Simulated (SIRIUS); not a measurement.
TePt in SIRIUS: the effect of functional

The system is TePt.

```
Te Pt
1.0
     0.00000    2.87303    2.87303
     2.87303    0.00000    2.87303
     2.87303    2.87303    0.00000
Te Pt
1 1
Direct
  0.75000 0.75000 0.75000
  0.00000 0.00000 0.00000
```

The cell was built by a generator and needn't be a form met in nature.

Alike in all runs:

- Program: SIRIUS 7.10.0
- Task: single point
- Potentials or basis: PseudoDojo 0.4.1 PBE standard (scalar relativistic)
- Cutoff: 1152 eV
- Density cutoff: 4606 eV
- k mesh: 7 × 7 × 7
- Occupations: fermi-dirac, width 0.05 eV
- Spin: no spin polarisation

```csv
functional,pressure (GPa)
LDA,12.1
PBE,19.3
PBEsol,14.5
RPBE,21.5
revPBE,20.9
BLYP,25.9
PW91,19.4
AM05,14.4
GAM,?
WC,15.1
PBEint,15.4
```

What does the run with functional GAM give?

Pressure 23.5 GPa.

Caveats: the potentials were made for another functional, which shifts forces and pressure (some runs).

Cost: 11 timed runs behind this (inputs of 2 atoms) needed 43 to 67 s of wall time each (median 43 s), on one thread of Arm Neoverse V2. For example: LDA single point, 43 s; GAM single point, 67 s. Each time covers all that its run computed. The hosts were shared with other jobs, which can slow a run.
